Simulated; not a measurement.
Computed with DFT PBE, scalar-relativistic, plane waves, PAW. All cells share a 420 eV cutoff and Γ-centred k meshes spaced at most about 0.3 Å⁻¹ (about 0.25 or finer for metals, 2π included). No spin polarisation.

Each guess is relaxed in cell and atoms at zero pressure, on a coarse mesh first where it starts far from rest and then on a converged one. The steps can't lower the symmetry of the start, but it can rise. Energies are static (0 K, no zero-point motion).

Two unrelaxed guesses for As2CO3:

Guess 1.

```
As C O
1.0
     3.76096    0.00000    0.00000
     0.00000    3.76096    0.00000
     0.00000    0.00000    7.37686
As C O
2 1 3
Direct
  0.50000 0.50000 0.21235
  0.50000 0.50000 0.78765
  0.50000 0.50000 0.00000
  0.00000 0.50000 0.00000
  0.50000 0.00000 0.00000
  0.00000 0.00000 0.00000
```

Guess 2.

```
As C O
1.0
     3.33752    0.00000    0.00000
     0.00000    3.33752    0.00000
     0.00000    0.00000    7.31462
As C O
2 1 3
Direct
  0.00000 0.50000 0.73400
  0.50000 0.00000 0.26600
  0.00000 0.00000 0.00000
  0.50000 0.50000 0.00000
  0.00000 0.50000 0.38200
  0.50000 0.00000 0.61800
```

Question: Do they relax into the same structure? If not, which is lower?

Answer: No. Guess 2 ends lower, by 0.98 eV/atom. Guess 1: P4/mmm at 17.4 Å³/atom → P4/mmm at 15.6 Å³/atom; Guess 2: P-4m2 at 13.6 Å³/atom → P-4m2 at 10.4 Å³/atom. The shortest distance is 1.91 Å (C–O and O–O) in the end of guess 1 and 2.17 Å (C–O) in the end of guess 2. The end of guess 1 holds As–As pairs (shortest 2.56 Å); in the end of guess 2 the shortest As–As distance is 3.07 Å. End of guess 1. Conventional cell: a = 3.816 Å, c = 6.438 Å. As is surrounded by 1 C at 1.94 Å and 1 As at 2.56 Å; around C lie 4 O at 1.91 Å and 2 As at 1.94 Å; O on a site of symmetry mmm is surrounded by 2 C at 1.91 Å and 2 O at 1.91 Å; 1 more site not described. End of guess 2. Conventional cell: a = 3.066 Å, c = 6.656 Å. As has 5 O at 2.22–2.26 Å, 2 C at 2.44 Å and 2 O at 2.44 Å; around C lie 4 O at 2.17 Å and 4 As at 2.44 Å; O on a site of symmetry -4m2 is surrounded by 4 C at 2.17 Å and 4 As at 2.44 Å; 1 more site not described.

Ends held by symmetry can be saddle points. Even the lowest of the cells shown lies +0.51 eV/atom against the elements. Some candidate types were left out of the draw beforehand, so a known form may be missing.
